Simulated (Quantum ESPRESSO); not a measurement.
BAs:

```xyz
4
Lattice="2.0974 1.2109 3.8765 -2.0974 1.2109 3.8765 0.0000 -2.4219 3.8765" Properties=species:S:1:pos:R:3 pbc="T T T"
B     0.0000    0.0000    2.6579
B     0.0000    0.0000    9.0729
As    0.0000    0.0000   10.5286
As    0.0000    0.0000    4.7591
```

The cell was built by a generator and needn't be a form met in nature.

Below is the output of Quantum ESPRESSO 7.5 for this cell. Logs are shortened: lines on timing, memory, paths and dates and some standing lists are left out, and cuts for length are marked.

```text
This program is part of the open-source Quantum ESPRESSO suite
     for quantum simulation of materials; please cite
         "P. Giannozzi et al., J. Phys.:Condens. Matter 21 395502 (2009);
         "P. Giannozzi et al., J. Phys.:Condens. Matter 29 465901 (2017);
         "P. Giannozzi et al., J. Chem. Phys. 152 154105 (2020);
     in publications or presentations arising from this work. More details at

     Message from routine setup:
     using ibrav=0 with symmetry is DISCOURAGED, use correct ibrav instead

     G-vector sticks info
     --------------------
     sticks:   dense  smooth     PW     G-vecs:    dense   smooth      PW
     Sum        2125    1071    331                62161    22013    3793

     Using Slab Decomposition

     bravais-lattice index     =            0
     lattice parameter (alat)  =       8.6377  a.u.
     unit-cell volume          =     398.6569 (a.u.)^3
     number of atoms/cell      =            4
     number of atomic types    =            2
     number of electrons       =        16.00
     number of Kohn-Sham states=           14
     kinetic-energy cutoff     =      55.0000  Ry
     charge density cutoff     =     440.0000  Ry
     scf convergence threshold =      8.0E-10
     mixing beta               =       0.5000
     number of iterations used =            8  plain     mixing
     Exchange-correlation= PBE
                           (   1   4   3   4   0   0   0)

     celldm(1)=   8.637739  celldm(2)=   0.000000  celldm(3)=   0.000000
     celldm(4)=   0.000000  celldm(5)=   0.000000  celldm(6)=   0.000000

     crystal axes: (cart. coord. in units of alat)
               a(1) = (   0.458863   0.264924   0.848092 )
               a(2) = (  -0.458863   0.264924   0.848092 )
               a(3) = (   0.000000  -0.529849   0.848092 )

     reciprocal axes: (cart. coord. in units 2 pi/alat)
               b(1) = (  1.089651  0.629110  0.393039 )
               b(2) = ( -1.089651  0.629110  0.393039 )
               b(3) = (  0.000000 -1.258220  0.393039 )

     PseudoPot. # 1 for B  read from file:
     b_pbe_v1.4.uspp.F.UPF
     Pseudo is Ultrasoft + core correction, Zval =  3.0
     Generated by new atomic code, or converted to UPF format
     Using radial grid of  781 points,  4 beta functions with:
                l(1) =   0
[... 34 lines left out ...]
        k(    3) = (   0.0000000  -0.3145550   0.0982598), wk =   0.0234375
        k(    4) = (   0.0000000  -0.4718325   0.1473897), wk =   0.0234375
        k(    5) = (  -0.0000000   0.6291101  -0.1965196), wk =   0.0117188
        k(    6) = (  -0.1362063  -0.0786388   0.0982598), wk =   0.0234375
[... 57 lines left out ...]
        k(   64) = (   0.9534443   0.3931938  -0.1965196), wk =   0.0234375
        k(   65) = (   0.0000000   0.0000000  -0.5895587), wk =   0.0039062

     Dense  grid:    62161 G-vectors     FFT dimensions: (  60,  60,  60)

     Smooth grid:    22013 G-vectors     FFT dimensions: (  45,  45,  45)

     Initial potential from superposition of free atoms

     starting charge      15.9990, renormalised to      16.0000
     Starting wfcs are   16 randomized atomic wfcs

     Self-consistent Calculation

     iteration #  1     ecut=    55.00 Ry     beta= 0.50
     Davidson diagonalization with overlap
     ethr =  1.00E-02,  avg # of iterations =  2.2

     total energy              =     -48.30705760 Ry
     estimated scf accuracy    <       0.42670832 Ry
[... 57 lines left out ...]
     iteration # 10     ecut=    55.00 Ry     beta= 0.50
     Davidson diagonalization with overlap
     ethr =  6.53E-12,  avg # of iterations =  3.7

     End of self-consistent calculation

          k = 0.0000 0.0000 0.0000 (  2759 PWs)   bands (ev):

    -7.7262  -2.1050   1.5632   3.1806   3.1806   5.5086   6.3735   7.2535
     7.2681   7.2681   9.4706   9.4706   9.6985   9.6985

          k = 0.0000-0.1573 0.0491 (  2742 PWs)   bands (ev):
[... 201 lines left out ...]
    -6.0228  -4.0000  -0.6288   0.7881   2.4203   4.5585   6.6377   7.4535
     9.0013   9.8971  10.3430  11.7475  13.4555  14.4831

          k = 0.6810-0.0786-0.1965 (  2738 PWs)   bands (ev):

    -6.0622  -4.2908   0.0690   1.5746   2.8000   3.4363   5.5156   7.5014
     9.0934   9.5638  10.1943  11.7881  13.4987  14.6132

          k = 0.5448 0.3146-0.2456 (  2751 PWs)   bands (ev):
[... 106 lines left out ...]
    -6.6773  -4.5736   2.4845   3.4634   3.4634   4.0333   4.9428   4.9428
     8.2073   8.6236  11.7015  11.7015  12.8211  12.8212

     the Fermi energy is     7.5508 ev

!    total energy              =     -48.43156243 Ry
     estimated scf accuracy    <          6.5E-11 Ry
     smearing contrib. (-TS)   =      -0.00083966 Ry
     internal energy E=F+TS    =     -48.43072277 Ry

     The total energy is F=E-TS. E is the sum of the following terms:
     one-electron contribution =      10.98596492 Ry
     hartree contribution      =       2.79969940 Ry
     xc contribution           =     -24.24077591 Ry
     ewald contribution        =     -37.97561118 Ry

     convergence has been achieved in  10 iterations

     Forces acting on atoms (cartesian axes, Ry/au):

     atom    1 type  1   force =    -0.00000000   -0.00000000    0.03484744
     atom    2 type  1   force =     0.00000000   -0.00000000   -1.03394834
     atom    3 type  2   force =    -0.00000000   -0.00000000    1.02166312
     atom    4 type  2   force =     0.00000000   -0.00000000   -0.02256222

     Total force =     1.454155     Total SCF correction =     0.000004

     Computing stress (Cartesian axis) and pressure

          total   stress  (Ry/bohr**3)                   (kbar)     P=      328.64
  -0.00049836   0.00000000  -0.00000000          -73.31        0.00       -0.00
   0.00000000  -0.00049836   0.00000000            0.00      -73.31        0.00
  -0.00000000   0.00000000   0.00769896           -0.00        0.00     1132.56

=------------------------------------------------------------------------------=
   JOB DONE.
=------------------------------------------------------------------------------=
```

Problem. Write the input and the command behind it.

Solution. Single point with PBE, no spin polarisation. The files as run (others can give the same):

pw.in
```
&CONTROL
  calculation = 'scf'
  prefix = 'pwscf'
  outdir = './tmp'
  pseudo_dir = './pseudo'
  tprnfor = .true.
  tstress = .true.
  disk_io = 'nowf'
/
&SYSTEM
  ibrav = 0
  nat = 4
  ntyp = 2
  ecutwfc = 55
  ecutrho = 440
  nbnd = 14
  occupations = 'smearing'
  smearing = 'fd'
  degauss = 0.00367493
/
&ELECTRONS
  conv_thr = 8d-10
  electron_maxstep = 120
  mixing_beta = 0.5
/
ATOMIC_SPECIES
B     10.8100 b_pbe_v1.4.uspp.F.UPF
As    74.9216 As.pbe-n-rrkjus_psl.0.2.UPF
CELL_PARAMETERS angstrom
   2.0974128900    1.2109419000    3.8765389800
  -2.0974128900    1.2109419000    3.8765389800
   0.0000000000   -2.4218837900    3.8765389800
ATOMIC_POSITIONS crystal
B      0.2285475600    0.2285475600    0.2285475600
B      0.7801522300    0.7801522300    0.7801522300
As     0.9053247700    0.9053247700    0.9053247700
As     0.4092227200    0.4092227200    0.4092227200
K_POINTS automatic
8 8 8 0 0 0
```

Potentials or basis: SSSP 1.3 efficiency PBE.
Run with:
```console
$ OMP_NUM_THREADS=1 pw.x -in pw.in > pw.out
```

Caveat: the pressure on the cell as given is tens of GPa.

The PBE single point behind this (4 atoms in its input) needed 30 s on one thread of Intel Xeon 6975P-C (Granite Rapids). The host was shared with other jobs, which can slow a run.
